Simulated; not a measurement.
A generator proposed this cell of SmO.

```cif
data_structure
_symmetry_space_group_name_H-M 'Fm-3m'
_symmetry_Int_Tables_number 225
_cell_length_a 4.9708
_cell_length_b 4.9708
_cell_length_c 4.9708
_cell_angle_alpha 90.000
_cell_angle_beta 90.000
_cell_angle_gamma 90.000
_cell_volume 122.82
loop_
_atom_site_label
_atom_site_type_symbol
_atom_site_symmetry_multiplicity
_atom_site_Wyckoff_symbol
_atom_site_fract_x
_atom_site_fract_y
_atom_site_fract_z
_atom_site_occupancy
Sm1 Sm 4 a 0.00000 0.00000 0.00000 1
O1 O 4 b 0.50000 0.00000 0.00000 1
```

Theory: DFT PBE, scalar-relativistic, plane waves, PAW, and for the lanthanide a 4f-in-core norm-conserving potential. Plane waves to 690 eV, a k mesh through Γ of 6×6×6 on the computed 2-atom cell and Gaussian smearing (0.10 eV); no spin polarisation.

The zero of energy is the elements' standard structures at the same level (O₂ as a molecule); no fitted shifts are applied.

Task: What does a single point on this coarse mesh give?

Result: The pressure is -2.0 GPa (it wants to contract), the largest force is 0.00 eV/Å (symmetry fixes the atoms), and the energy is −2.76 eV/atom against the elements. The shortest distance is 2.49 Å.

Task: How much does it gain on relaxing, and where does it end?

Result: Relaxing gains under 0.1 eV/atom (the start's value is from the coarse mesh, so the gain is rough) in 4 ionic steps and ends at −2.74 eV/atom on the finer mesh. The symmetry stays Fm-3m (No. 225). The end has the rock salt type. The volume per atom shrinks by 1.2 %, from 15.4 to 15.2 Å³. The shortest distance goes from 2.49 Å (Sm–O) to 2.48 Å (Sm–O). Conventional cell: a = 4.951 Å. Sm has 6 O at 2.48 Å; O has 6 Sm at 2.48 Å.

The last run used a 20×20×20 mesh for its 2-atom cell and Gaussian smearing of 0.10 eV. An odd number of valence electrons (the lanthanide is held trivalent, its 4f shell in the core) allows no gap without spin; another valence of the lanthanide, a larger cell or a magnetic state could open one. The relaxation can't lower the symmetry of the start. A structure relaxed within its symmetry needn't be a true minimum.

The lanthanide is trivalent by construction, without f bands, f moments or other valences. The reference runs of the other elements, and any phases without the lanthanide, used 420 eV, which shifts energies against them by under 10 meV/atom. The lanthanide's reference is the lowest of its hcp, dhcp and fcc cells.

Wall time of the runs with 2 atoms in the input, where recorded: PBE single point, 1.7 s; PBE cell relaxation, 80 s. They ran on one thread of AMD EPYC (Zen 3). Launch command: `dft run input.yaml --threads 1 --pin off --max-ram 2560MiB --backend cpu --events-out ev --progress --plain --runs-dir out`. The times give a sense of scale, and aren't a controlled comparison. The hosts were shared, so the times are rough. The program was a development build.
